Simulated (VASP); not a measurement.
**S: single point with LDA**

The system is S.

```xyz
2
Lattice="0.0000 2.9342 2.9342 2.9342 0.0000 2.9342 2.9342 2.9342 0.0000" Properties=species:S:1:pos:R:3 pbc="T T T"
S     0.0000    0.0000    0.0000
S     1.4671    1.4671    1.4671
```

This isn't the form of S at room conditions, which is orthorhombic, of S8 rings.

The cell isn't the ideal one: functional lda, volume scaled by 1.04.

```json
{
 "Program": "VASP 6.6.1",
 "Task": "single point",
 "Functional": "LDA",
 "Potentials or basis": "VASP PAW LDA potentials, release 64 (S)",
 "Cutoff": "520 eV",
 "k mesh": "12 × 12 × 12",
 "Occupations": "fermi-dirac, width 0.05 eV",
 "Spin": "no spin polarisation"
}
```

The pressure is -5.2 GPa and the band gap on the k mesh is none (metal or under the smearing width).

Levels at points of the mesh, in eV from the Fermi level:
| k point | band 4 | band 5 | band 6 | band 7 | band 8 | band 9 |
| --- | --- | --- | --- | --- | --- | --- |
| (0.00, 0.00, 0.00) | -3.63 | -3.63 | -0.84 | -0.84 | -0.84 | 5.18 |
| (0.50, 0.00, 0.00) | -4.36 | -4.14 | 0.25 | 0.25 | 1.81 | 7.24 |
| (0.50, 0.50, 0.00) | -5.18 | -1.94 | -1.94 | 2.17 | 2.17 | 6.55 |

It took 14 s on 1 thread of Intel(R) Xeon(R) Platinum 8375C CPU @ 2.90GHz (Ice Lake) (shared host), peak memory 0.16 GiB.
